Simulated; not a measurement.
The calculation used DFT PBE, scalar-relativistic, plane waves, PAW. All cells share a 420 eV cutoff and Γ-centred k meshes spaced about 0.3 Å⁻¹ or finer (0.25 for metals, 2π included). No spin polarisation.

Temperature and zero-point effects are left out.

Compare these two cells of SiGe3Pt, each relaxed at this level.

A.

```cif
data_structure
_symmetry_space_group_name_H-M 'P3_121'
_symmetry_Int_Tables_number 152
_cell_length_a 6.4098
_cell_length_b 6.4098
_cell_length_c 7.9144
_cell_angle_alpha 90.000
_cell_angle_beta 90.000
_cell_angle_gamma 120.000
_cell_volume 281.60
loop_
_atom_site_label
_atom_site_type_symbol
_atom_site_symmetry_multiplicity
_atom_site_Wyckoff_symbol
_atom_site_fract_x
_atom_site_fract_y
_atom_site_fract_z
_atom_site_occupancy
Si1 Si 3 a 0.04172 0.04172 0.00000 1
Ge1 Ge 3 b 0.62396 0.00000 0.83333 1
Ge2 Ge 6 c 0.27998 0.79881 0.62440 1
Pt1 Pt 3 a 0.65537 0.65537 0.00000 1
```

B.

```cif
data_structure
_symmetry_space_group_name_H-M 'P3_121'
_symmetry_Int_Tables_number 152
_cell_length_a 6.3688
_cell_length_b 6.3688
_cell_length_c 7.8834
_cell_angle_alpha 90.000
_cell_angle_beta 90.000
_cell_angle_gamma 120.000
_cell_volume 276.92
loop_
_atom_site_label
_atom_site_type_symbol
_atom_site_symmetry_multiplicity
_atom_site_Wyckoff_symbol
_atom_site_fract_x
_atom_site_fract_y
_atom_site_fract_z
_atom_site_occupancy
Si1 Si 3 b 0.63935 0.00000 0.83333 1
Ge1 Ge 3 a 0.06750 0.06750 0.00000 1
Ge2 Ge 6 c 0.30925 0.79471 0.62398 1
Pt1 Pt 3 a 0.66111 0.66111 0.00000 1
```

**Question.** Which would you expect to be lower, and how large is the difference?

**Answer.** They are level within the accuracy (1 meV/atom apart, with A the lower in these runs). A has space group P3_121 (No. 152), 18.8 Å³/atom and no gap on its mesh; B has space group P3_121 (No. 152), 18.5 Å³/atom and no gap. The shortest distance is 2.48 Å (Si–Pt) in A and 2.47 Å (Si–Ge) in B. A and B both hold Ge–Ge units of three or more atoms. In A, around Si lie 1 Pt at 2.48 Å, 2 Ge at 2.49 Å, 2 Si at 2.68 Å and 2 Ge at 2.88 Å; Ge on a site of symmetry 2 has 2 Ge at 2.53 Å, 2 Pt at 2.67 Å and 2 Si at 2.88 Å; around Pt lie 1 Si at 2.48 Å and 6 Ge at 2.57–2.67 Å; 1 more site not described. In B, around Si lie 2 Ge at 2.47 Å, 2 Pt at 2.59 Å, 2 Ge at 2.86 Å and 2 Ge at 3.10 Å; around Ge on a site of symmetry 2 lie 2 Ge at 2.55 Å, 1 Pt at 2.59 Å, 2 Ge at 2.73 Å and 2 Si at 2.86 Å; Pt is surrounded by 5 Ge at 2.59–2.60 Å and 2 Si at 2.59 Å; 1 more site not described. Both come from trial cells of a structure search.

The k mesh leaves some 4 meV/atom of noise in the energy of each metallic cell. These runs have no spin–orbit coupling, which can matter for Pt. Cells relaxed within their symmetry can be saddle points.

Of two of the runs behind this (PBE cell relaxation; inputs of 15 atoms), the shorter needed 9.9 min of wall time and the longer 13 min, on one thread of Intel Xeon at 2.5 GHz (Skylake/Cascade Lake). Launch command: `dft run input.yaml --threads 1 --pin off --max-ram 2560MiB --backend cpu --events-out ev --progress --plain --runs-dir out`. The hosts were shared, so the times are rough. The program was a development build.
